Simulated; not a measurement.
Level of theory: DFT PBE, scalar-relativistic, plane waves, PAW. All cells share a 420 eV cutoff and Γ-centred k meshes spaced at most about 0.3 Å⁻¹ (about 0.25 or finer for metals, 2π included). No spin polarisation.

All energies are static (0 K, no zero-point motion).

Question: Order these relaxed structures of Li2Rh3 by energy, lowest first, with the energy over the lowest of them.
A.

Space group Immm (No. 71). a = 2.604 Å, b = 4.242 Å, c = 12.586 Å, α = 90.00°, β = 90.00°, γ = 90.00°
| atom | site | symmetry | x | y | z |
| --- | --- | --- | --- | --- | --- |
| Li | 4j | mm2 | 0.5000 | 0.0000 | 0.7022 |
| Rh | 2c | mmm | 0.5000 | 0.5000 | 0.0000 |
| Rh | 4i | mm2 | 0.5000 | 0.5000 | 0.5986 |

B.

Space group P-62m (No. 189). a = 4.505 Å, b = 4.505 Å, c = 4.472 Å, α = 90.00°, β = 90.00°, γ = 120.00°
```csv
atom,site,symmetry,x,y,z
Li,2c,-6..,0.3333,0.6667,0.0000
Rh,3g,m2m,0.3308,0.3308,0.5000
```

C.

Space group Cmcm (No. 63). a = 12.758 Å, b = 4.766 Å, c = 4.460 Å, α = 90.00°, β = 90.00°, γ = 90.00°
```tsv
atom	site	symmetry	x	y	z
Li	8g	..m	0.5982	0.6474	0.2500
Rh	4c	m2m	0.0000	0.6246	0.2500
Rh	8g	..m	0.7025	0.1541	0.2500
```

Answer: C (0 meV/atom), A (98 meV/atom), B (124 meV/atom). Counting all near atoms (those within 1.25 times the shortest distance at each site; a slash parts the counts of unlike sites): C has Li 12, Rh 12; A has Li 12, Rh 11/14; B has Li 9, Rh 10. All come from invented guesses. The lowest form computed isn't among them: it has space group I4/mmm (No. 139), 14.3 Å³/atom and lies 12 meV/atom below the best shown.

For metals, differences of a few meV/atom aren't resolved. Cells relaxed within their symmetry can be saddle points. Some structure types and database cells were kept out of the candidates from the start, so a known form may be missing.
